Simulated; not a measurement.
The numbers come from plane-wave PAW DFT: PBE, collinear spin, 420 eV, 3×4×5 Γ-centred k points, fermi-dirac occupations (width 0.1 eV). Nothing was relaxed. The cell carries a charge of +1 e on a uniform background.

Computed maps in the lattice plane spanned by a (left to right, 6.62 Å, 20 points from zero) and c (bottom to top, 3.50 Å, 11 points from zero), 90° apart, at height 0.750 along b. The fields are smooth PAW ones with compensation charges, not the true ones near nuclei.

Valence density. Digits on a logarithmic scale: 0 up to 0.03 e/Å³, each further digit a factor of 1.6, 9 from 1.3 e/Å³ up:
```
87898799998533479999
96666899999644589999
96445899999755699999
96335799999777789999
74324699997899989999
53333467767999987776
44565444446999985444
46898643335799974333
58999753334577653334
69999865554444444555
79999878986433357897
```

ELF. Ten even steps from '0' (0.04) to '9' (0.86):
```
24887235554200135554
31342257755200145676
41111357864112135886
42001355653267424665
31000245531688932455
10000023313873871233
01674001114975882110
17999500002899971000
49889820000489720000
49638821220023101221
28878613442000013442
```

Task: The cell is Hg4O3. Which atoms lie within 0.2 Å of this plane, and where (fractions of a and c)?

Result: Hg at (0.39, 0.75), Hg at (0.88, 0.75), O at (0.14, 0.10), O at (0.64, 0.41). The whole cell:
```yaml
crystal:
  lattice:
    - [6.62007, -0.02023, -0.01266]
    - [-0.01689, 5.44188, -0.01508]
    - [-0.00674, -0.00962, 3.50182]
  atoms:
    - { symbol: Hg, position: [0.11258, 0.26199, 0.22945] }
    - { symbol: Hg, position: [0.38789, 0.75013, 0.74539] }
    - { symbol: Hg, position: [0.61167, 0.26024, 0.26077] }
    - { symbol: Hg, position: [0.88105, 0.73520, 0.74769] }
    - { symbol: O, position: [0.14073, 0.74254, 0.09718] }
    - { symbol: O, position: [0.85381, 0.25240, 0.89133] }
    - { symbol: O, position: [0.64372, 0.75616, 0.40582] }
```

The state carries no moments; the state need not be the lowest.

Origin: a cell with a point defect, so it need not be a known compound. Caveats: the input typed no starting moments; an odd electron count with no moments left, so an order that this cell can't hold may lie lower; the k mesh is coarse if the cell is a metal; atoms or cell far from equilibrium; charged cell with a uniform background.

The run behind this (7 atoms in its input) took 1.9 min of wall time on one thread (processor not recorded). The program was a development build.
